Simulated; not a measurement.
An input:

```yaml
crystal:
  lattice:
    - [4.9342995783, 0.0, 0.0]
    - [-2.4671497892, 4.2732287847, 0.0]
    - [0.0, 0.0, 2.9894149108]
  atoms:
    - { symbol: Mg, position: [1.0, 0.0, 0.0] }
    - { symbol: Mg, position: [0.3333333333, 0.6666666667, 0.5] }
    - { symbol: Mg, position: [0.6666666667, 0.3333333333, 0.5] }
hamiltonian:
  xc: pbesol
  pseudopotentials:
    kind: paw
    paw:
      Mg: "pseudopotentials/Mg.paw"
basis:
  ecutwfc: 420
  fft_grid_basis: typed
kpoints:
  mp_grid: { grid: [8, 8, 12], shift: [0, 0, 0] }
magnetization:
  spin_polarized: false
scf:
  occupations: { method: fermi_dirac, width: 0.1 }
  lower_state_search: "off"
output:
  stress: true
```

Output

```
Warning: the record states the generating functional pbe (its physics header spells it `PBE`), which answers neither for hamiltonian.xc's functional nor for the pbesol family's — results may be inconsistent (PPs are generated against a specific XC)
Engine: dft, x86_64-unknown-linux-gnu
Pseudopotentials: kind: paw
Pseudopotential: Mg, paw, valence charge 10, recommended cutoff 420 eV (normal) 
Functional definition: PBEsol
  exchange = pbesol_x
  correlation = pbesol_c
Crystal: 3 atoms, lattice volume = 63.033 Å³
Basis set: ecut = 420 eV, 1191 PW (Γ)
Bands: 19, of which v1, the nominal top of the filled ones, is band 15 counted from 1 (14 counted from 0)
Symmetry: 24 space group operations
Space group: P6/mmm (ITA 191), of the structure as read, at distance tolerance 4.0e-5 Å
k-points: 70 of 768
Non-local potential: Mg, projectors of the file, l = 0: 3, l = 1: 2, l = 2: 1
PAW form: soft (Blöchl's): semilocal exchange-correlation on the pseudo side does not see the compensation charge
PAW frozen core: Mg, regenerated for the run's functional, and the local potential with it (the file was generated under x = pbe(κ = 0.804, μ = 0.2195149727645171), c = pbe(β = 0.06672455060314922))
PAW one-centre angular grid: Mg, 110 points (default); XC on 64 Gauss nodes
Initial density: superposition of atomic densities (neutral atoms: chi_scale 0, normalization atom), corrected by the library's trained network
Initial wavefunctions: pseudopotential atomic-orbital guess
Functional: x = pbesol(κ = 0.804, μ = 0.12345679012345678), c = pbesol(β = 0.046)
SCF iter   1: F=—  HF=-5735.952876 eV  |F-HF|=—  |Δ(HF+E_count)|=         —  Δρ=2.35e-3  dr2=1.74e-3  ethr=1.77e-3  ⟨swp⟩=5.1  Hψ=5748  notcnv=0
SCF iter   2: F=—  HF=-5735.950527 eV  |F-HF|=—  |Δ(HF+E_count)|=   2.35e-3  Δρ=1.03e-3  dr2=4.76e-4  ethr=5.81e-6  ⟨swp⟩=2.1  Hψ=2789  notcnv=0
SCF iter   3: F=—  HF=-5735.950349 eV  |F-HF|=—  |Δ(HF+E_count)|=   1.78e-4  Δρ=1.72e-4  dr2=1.73e-5  ethr=1.59e-6  ⟨swp⟩=2.0  Hψ=2305  notcnv=0
SCF iter   4: F=—  HF=-5735.950351 eV  |F-HF|=—  |Δ(HF+E_count)|=   1.87e-6  Δρ=3.22e-5  dr2=1.48e-6  ethr=5.76e-8  ⟨swp⟩=2.0  Hψ=2358  notcnv=0
iter 5 did not close the SCF: its close was put off for the readings that it lacked (scf_convergence_deferred on its scf_iter line)
SCF iter   5: F=-5735.950350 eV  HF=-5735.950350 eV  |F-HF|=6.22e-9  |Δ(HF+E_count)|=   5.15e-7  Δρ=7.70e-6  dr2=1.85e-8  ethr=4.94e-9  ⟨swp⟩=2.0  Hψ=1534  notcnv=0
SCF iter   6: F=-5735.950350 eV  HF=-5735.950350 eV  |F-HF|=4.45e-10  |Δ(HF+E_count)|=  6.29e-10  Δρ=1.18e-6  dr2=5.74e-10  ethr=6.17e-11  ⟨swp⟩=2.0  Hψ=4174  notcnv=0
SCF 1 converged in 6 iterations: F = -5735.950350 eV  dr2 = 5.74e-10
SCF converged after 6 iterations
Free energy (F): -5735.950350 eV
Harris-Foulkes:  -5735.950350 eV  (|F-HF|=4.45e-10)
Internal energy: -5735.913040 eV  (E = F + TS)
E sigma→0 (E₀):  -5735.931695 eV
Entropy (-TS):   -0.037310 eV (-12.437 meV/atom)
Fermi energy:    6.416830 eV
--- Per-component energies (eV) ---
  E_band       = -1044.831667
  E_kinetic    = 226.471251
  E_local      = -4761.467796  (includes V_loc(G=0)·N_el)
  E_nonlocal   = 289.264873
  E_hartree    = 1695.587881
  E_xc         = -85.472280
  E_vxc        = -110.848371  (∫ρ·V_xc dr)
  E_paw        = -843.251791  (= ΣΔE_a)
  E_vpaw       = -79.426474  (= ΣTr[D̂ρ^β])
  E_aug_tail   = -0.000009  (compensation charges beyond the density's cutoff)
  E_ewald      = -2257.221755
  E_core_change = 0.176587  (= ΣΔE_core)
  E_smearing   = -0.037310  (= −TS)
  E_closure    = -0.000000  (closes the sum)
  Σ components = -5735.950350   (vs F -5735.950350, Δ=0.00e0)
--- Stress (GPa, compression-positive) ---
        3.447549      -0.000000       0.000000
       -0.000000       3.447549       0.000000
        0.000000       0.000000       3.416808
  P = ⅓ Tr σ = 3.4373 GPa (34.373 kbar)
```

Run time: the PBEsol equation of state behind this (3 atoms in its input) took 1.7 s (wall time) on 2 threads of AMD EPYC 7R43 (Zen 3). The host was shared, and the program was a development build.
